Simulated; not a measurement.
YbS in the zincblende structure

Computed with an electronic-structure code (plane waves, PAW, 420 eV cutoff): PBE, scalar-relativistic, no spin polarisation, Γ-centred 7×7×7 mesh, 0.05 eV Gaussian smearing; PAW files: the program's generated set soft_2.

```yaml
crystal:
  lattice:
    - [0.00000, 6.23860, 6.23860]
    - [3.11930, 0.00000, 3.11930]
    - [3.11930, 3.11930, 0.00000]
  atoms:
    - { symbol: Yb, position: [0.00000, 0.00000, 0.00000] }
    - { symbol: S, position: [0.12500, 0.25000, 0.25000] }
    - { symbol: Yb, position: [0.50000, 0.00000, 0.00000] }
    - { symbol: S, position: [0.62500, 0.25000, 0.25000] }
```

The start was a prototype's sites filled with these elements. The Crystallography Open Database lists the compound in space group Fm-3m (rock salt), so this is a trial structure.

The cell above (space group F-43m at a tolerance of 0.05 Å) comes from a relaxation within its symmetry on a finer mesh. All atoms were then moved at random (spread 0.10 Å) and the cell was relaxed without symmetry.

Task: What does it relax into?

Result: It returns: the energy ends within 0.1 meV/atom of the undisturbed cell and space group F-43m is found again (tolerance 0.05 Å). The test covers only distortions that fit this cell.

These numbers lack spin–orbit coupling. The k-mesh is coarse, so small energy differences aren't converged.

Wall times with 4 atoms in the input, where recorded: PBE single point, 26 s; PBE cell relaxation, 8.7 min. They ran on 2 threads (processor not recorded). Launch command: `dft run input.yaml --threads 2 --pin off --max-ram 2662MiB --backend cpu --events-out ev --progress --plain --runs-dir out`. The times give a sense of scale, and aren't a controlled comparison. The program was a development build.
